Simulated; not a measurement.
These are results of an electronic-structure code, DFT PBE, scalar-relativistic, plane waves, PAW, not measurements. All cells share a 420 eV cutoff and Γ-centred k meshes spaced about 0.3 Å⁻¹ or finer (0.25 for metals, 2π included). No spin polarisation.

Relaxed forms of Si6C:

Cell 1.

```cif
data_structure
_symmetry_space_group_name_H-M 'I4_1/amd:1'
_symmetry_Int_Tables_number 141
_cell_length_a 3.6352
_cell_length_b 3.6352
_cell_length_c 36.4572
_cell_angle_alpha 90.000
_cell_angle_beta 90.000
_cell_angle_gamma 90.000
_cell_volume 481.77
loop_
_atom_site_label
_atom_site_type_symbol
_atom_site_symmetry_multiplicity
_atom_site_Wyckoff_symbol
_atom_site_fract_x
_atom_site_fract_y
_atom_site_fract_z
_atom_site_occupancy
Si1 Si 8 e 0.00000 0.50000 0.39462 1
Si2 Si 8 e 0.00000 0.00000 0.43351 1
Si3 Si 8 e 0.50000 0.00000 0.47289 1
C1 C 4 a 0.00000 0.00000 0.00000 1
```

Cell 2.

```cif
data_structure
_symmetry_space_group_name_H-M 'R-3:H'
_symmetry_Int_Tables_number 148
_cell_length_a 9.6002
_cell_length_b 9.6002
_cell_length_c 8.9138
_cell_angle_alpha 90.000
_cell_angle_beta 90.000
_cell_angle_gamma 120.000
_cell_volume 711.46
loop_
_atom_site_label
_atom_site_type_symbol
_atom_site_symmetry_multiplicity
_atom_site_Wyckoff_symbol
_atom_site_fract_x
_atom_site_fract_y
_atom_site_fract_z
_atom_site_occupancy
Si1 Si 18 f 0.20809 0.16625 0.17900 1
Si2 Si 18 f 0.05772 0.23855 0.55918 1
C1 C 6 c 0.00000 0.00000 0.91089 1
```

Question: How do gap and energy differ between these forms?

Answer: Gaps on the mesh: 0.57 eV for cell 2, none for cell 1. Lowest in energy is cell 2; cell 1 lies 31 meV/atom higher. The lowest form also has the widest gap. Counting Si atoms around C (those within 1.25 times the shortest such distance or 1.15 times the sum of covalent radii, 1.27 where that leaves under three): cell 1 (I4_1/amd, 17.2 Å³/atom) has C 4 and Si–Si nets (shortest 2.31 Å); cell 2 (R-3, 16.9 Å³/atom) has C 3 and Si–Si bonds in all directions (shortest 2.32 Å) and C–C pairs (shortest 1.59 Å).

Gaps are read on each cell's k mesh and can be smaller between its points; Kohn–Sham gaps at this level usually fall short of measured ones, and a small gap can close altogether. Even the lowest cell shown lies +0.20 eV/atom against the elements' standard structures at this level. The zero gap of I4_1/amd may come from the functional, which often closes small gaps. Trial moments fell under 0.15 μB along the way in I4_1/amd; another start might hold them. With atoms moved at random, cell 2 came back. Cell 1 had no clear such test and can be a saddle point. Some structure types and database cells were kept out of the candidates from the start, so a known form may be missing.

Both forms are four-bonded networks derived from diamond-type silicon, so the 31 meV/atom between them reflects how carbon is arranged rather than a change in valence. In cell 1, carbon fills whole layers. The shared in-plane lattice is too small for silicon and too large for Si–C bonds, which end up clearly stretched around flattened carbon tetrahedra. Cell 2 instead has carbon pairs, each atom also bonded to three silicons, and the 1.59 Å contact is a slightly long single bond. Pairing gives up some polar Si–C bonding, which silicon and carbon normally favour, so its lower energy probably comes from better strain relief.

With every atom from group 14 and four-bonded, the bonding states can be filled in both networks. The missing gap in cell 1 therefore doesn't point to electron deficiency; strain-shifted band edges are a plausible cause. Neither form should be read as a ground state at this composition, since silicon carbide alongside excess silicon is the well-known stable combination.

Wall times, where recorded: PBE single point (2 runs, 14 atoms), 46 to 51 s each on one thread; PBE cell relaxation (2 runs, 14 atoms), 30 s to 5.2 min each on one thread; PBE phonon run, 5 min on 3 threads. They ran on Intel Xeon 6975P-C (Granite Rapids). Launch command of the longest: `dft run input.yaml --threads 1 --pin off --max-ram 2560MiB --backend cpu --events-out ev --progress --plain --runs-dir out`. The times give a sense of scale, and aren't a controlled comparison. The hosts were shared, so the times are rough. The program was a development build.
